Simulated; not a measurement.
**An added Al started as a split pair with an Al atom in wurtzite AlAs, 97 atoms, charge +2**

The calculation used DFT, PBEsol, PAW, plane waves.

Command:

```sh
dft run in.yaml --threads 8 --pin off --max-ram 118750MiB --runs-dir r --events-out ev --progress --plain --backend cuda --devices 0,
```

The input less its lattice and atoms (starting moments on atoms near the defect: 1 μB in all):

```yaml
crystal:
  symmetry: { detect: false }
kpoints:
  mp_grid: { grid: [1, 1, 1], shift: [0.25, 0.25, 0.25] }
hamiltonian:
  xc: pbesol
total_charge: 2
magnetization:
  spin_polarized: true
scf:
  occupations: { method: fermi_dirac, width: 0.01 }
relax:
  f_tol: 0.03
  max_steps: 80
  escape_saddle: false
  adjacent_minimum: "off"
output:
  forces: true
  eigenvalues: true
  populations: true
  charged_corrections: { epsilon: 10 }
```

Start:

```
Al As
1.0
    12.01229    0.00000    0.00000
     0.00000   13.87059    0.00000
     0.00000    0.00000   13.15777
Al As
49 48
Direct
  0.00065 0.16372 0.00031
  0.99821 0.16765 0.49909
  0.33449 0.16664 0.00204
  0.33343 0.16654 0.49876
  0.16770 0.41726 0.99849
  0.16524 0.41685 0.49969
  0.99750 0.66635 0.00057
  0.99823 0.66799 0.49804
  0.66754 0.16689 0.00206
  0.66524 0.16402 0.49638
  0.50145 0.41534 0.99906
  0.42226 0.34856 0.49757
  0.33429 0.66778 0.99814
  0.33243 0.66640 0.49888
  0.16919 0.91731 0.00013
  0.16765 0.91774 0.49832
  0.83124 0.41605 0.00098
  0.83228 0.41804 0.49913
  0.66653 0.66280 0.00153
  0.66569 0.66705 0.50078
  0.49984 0.91644 0.00089
  0.50091 0.91747 0.49990
  0.83295 0.91860 0.00153
  0.83497 0.91643 0.49915
  0.16580 0.08336 0.25360
  0.16458 0.08146 0.75160
  0.00228 0.33527 0.24786
  0.99889 0.33337 0.75211
  0.49886 0.08596 0.24917
  0.49693 0.08243 0.74985
  0.33459 0.33336 0.25124
  0.33489 0.33335 0.75184
  0.16596 0.58284 0.24818
  0.16618 0.58309 0.74816
  0.00122 0.83301 0.24780
  0.99891 0.83488 0.75114
  0.83084 0.08425 0.24919
  0.83778 0.08176 0.74855
  0.66510 0.33432 0.24936
  0.66842 0.33387 0.74799
  0.50289 0.58352 0.24807
  0.50145 0.58117 0.75078
  0.33199 0.83434 0.24872
  0.33325 0.83385 0.75166
  0.83728 0.58354 0.24966
  0.83176 0.58257 0.75051
  0.66841 0.83570 0.24776
  0.66604 0.83464 0.74913
  0.57727 0.48624 0.50041
  0.00014 0.16789 0.18992
  0.00513 0.16502 0.69036
  0.33580 0.16673 0.18762
  0.33258 0.16694 0.68943
  0.16566 0.41808 0.18639
  0.16919 0.41668 0.68769
  0.00115 0.66601 0.18731
  0.99858 0.66521 0.68602
  0.66394 0.16594 0.18557
  0.66832 0.16445 0.68471
  0.50242 0.41691 0.18863
  0.50398 0.41524 0.68510
  0.33211 0.66385 0.18849
  0.33234 0.66874 0.68793
  0.16889 0.91622 0.18684
  0.16677 0.91585 0.68608
  0.83130 0.41607 0.18393
  0.83367 0.41688 0.68855
  0.66416 0.66652 0.18705
  0.66822 0.66832 0.68970
  0.49979 0.91624 0.18685
  0.49787 0.91788 0.68718
  0.83233 0.91395 0.18621
  0.83361 0.91507 0.68598
  0.16623 0.08492 0.43685
  0.16687 0.08107 0.93550
  0.99868 0.33181 0.43665
  0.00344 0.33468 0.93603
  0.49806 0.08200 0.43706
  0.50014 0.08237 0.93786
  0.33083 0.33171 0.43579
  0.33250 0.33473 0.93540
  0.16652 0.58404 0.43862
  0.16572 0.58259 0.94018
  0.99923 0.83371 0.43626
  0.99931 0.83221 0.93935
  0.83303 0.08181 0.43795
  0.83224 0.08361 0.93644
  0.66948 0.33505 0.43677
  0.66246 0.33525 0.93744
  0.50072 0.58515 0.43878
  0.49970 0.58206 0.93766
  0.33272 0.83046 0.43751
  0.33168 0.83328 0.93566
  0.83605 0.58132 0.43629
  0.83248 0.58323 0.93881
  0.66595 0.83315 0.43555
  0.66553 0.83464 0.93785
```

Steps:

```tsv
step	energy less the first (eV)	largest force component (eV/Å)
start	0.000	56.311
1	-17.038	15.760
2	-21.719	4.720
3	-22.850	1.387
4	-23.202	0.568
5	-23.448	0.559
6	-23.692	0.525
7	-23.910	0.484
8	-24.078	0.313
9	-24.136	0.158
10	-24.162	0.134
11	-24.167	0.032
12	-24.168	0.012
```

End:

```xyz
97
Lattice="12.0123 0.0000 0.0000 0.0000 13.8706 0.0000 0.0000 0.0000 13.1578" Properties=species:S:1:pos:R:3 pbc="T T T"
Al   11.9961    2.2839   13.1366
Al   12.0083    2.2630    6.5605
Al    3.9832    2.2840   13.1376
Al    3.9673    2.2631    6.5611
Al    1.9838    5.7749   13.1325
Al    1.9801    5.7906    6.5622
Al   11.9999    9.2428    0.0021
Al   12.0038    9.2458    6.5707
Al    7.9898    2.2863   13.1555
Al    7.9885    2.2836    6.5698
Al    5.9849    5.7635   13.1540
Al    5.8793    5.6992    6.4749
Al    3.9814    9.2426    0.0039
Al    3.9780    9.2443    6.5710
Al    1.9843   12.7010   13.1470
Al    1.9836   12.6795    6.5639
Al    9.9934    5.7638   13.1541
Al   10.0934    5.6981    6.4730
Al    7.9910    9.2386   13.1563
Al    7.9899    9.3744    6.4733
Al    5.9793   12.7041   13.1412
Al    5.9625   12.7301    6.5637
Al   10.0022   12.7039   13.1405
Al   10.0193   12.7303    6.5623
Al    1.9788    1.1332    3.2620
Al    1.9797    1.1385    9.8612
Al   12.0034    4.5972    3.2282
Al    0.0429    4.5629    9.8831
Al    5.9797    1.1444    3.2651
Al    5.9816    1.1332    9.8711
Al    3.9645    4.5972    3.2306
Al    3.9124    4.5618    9.8813
Al    1.9790    8.0796    3.2682
Al    1.9803    8.0923    9.8848
Al   11.9904   11.5500    3.2694
Al   12.0038   11.5568    9.8742
Al    9.9907    1.1436    3.2640
Al    9.9882    1.1328    9.8708
Al    7.9836    4.6119    3.2602
Al    7.9833    4.5394    9.9052
Al    5.9883    8.0766    3.2645
Al    5.9262    8.1140    9.9083
Al    3.9814   11.5512    3.2706
Al    3.9695   11.5565    9.8756
Al    9.9828    8.0767    3.2649
Al   10.0469    8.1143    9.9073
Al    7.9858   11.5707    3.2358
Al    7.9870   11.6372    9.8851
Al    7.9884    6.9339    7.8270
As   11.9939    2.2872    2.4361
As   11.9855    2.2842    9.0191
As    3.9797    2.2880    2.4373
As    3.9887    2.2848    9.0193
As    1.9806    5.7765    2.4311
As    1.9794    5.7906    9.0208
As   11.9883    9.2342    2.4648
As   12.0112    9.2507    9.0274
As    7.9869    2.2987    2.4601
As    7.9865    2.2702    9.0253
As    5.9796    5.7642    2.4603
As    5.9828    5.7663    9.0162
As    3.9855    9.2354    2.4671
As    3.9642    9.2498    9.0276
As    1.9815   12.6952    2.4471
As    1.9821   12.7053    9.0240
As    9.9911    5.7642    2.4600
As    9.9888    5.7650    9.0161
As    7.9873    9.2426    2.4629
As    7.9891    9.2407    9.0182
As    5.9775   12.7078    2.4408
As    5.9697   12.6976    9.0223
As    9.9978   12.7068    2.4402
As   10.0068   12.6974    9.0207
As    1.9800    1.1091    5.7259
As    1.9820    1.1370   12.3138
As    0.0540    4.5583    5.6954
As   11.9886    4.6078   12.3270
As    5.9810    1.1603    5.7301
As    5.9887    1.1420   12.3228
As    3.9038    4.5574    5.6976
As    3.9876    4.6061   12.3252
As    1.9827    8.0850    5.7334
As    1.9833    8.0855   12.3341
As   11.9875   11.5417    5.7322
As   11.9958   11.5437   12.3264
As    9.9917    1.1602    5.7287
As    9.9868    1.1419   12.3221
As    7.9836    4.6164    5.7563
As    7.9877    4.6075   12.3453
As    5.9980    8.0707    5.7631
As    5.9865    8.0775   12.3480
As    3.9901   11.5417    5.7336
As    3.9823   11.5438   12.3276
As    9.9794    8.0722    5.7636
As    9.9915    8.0772   12.3472
As    7.9893   11.6549    5.7009
As    7.9888   11.5437   12.3299
```

The calculation finished and met its thresholds.

Time: 50 s of wall time on one NVIDIA GB300 with 8 processor threads, on a host shared with other runs; peak host memory 2.5 GiB.

Problem. How much energy did the relaxation gain, and which atom moved most?

Solution. 24.17 eV in 12 steps, from a start with small random displacements (neighbours that lie too close to an added atom are first pushed off); atom 49 (Al) moved 1.64 Å, the median atom 0.05 Å (drift of the whole cell removed).

The moment started at 1 μB and ended at 1.0 μB; no other spin state is shown. The one k point has no symmetry partners, which can distort the end along one axis.
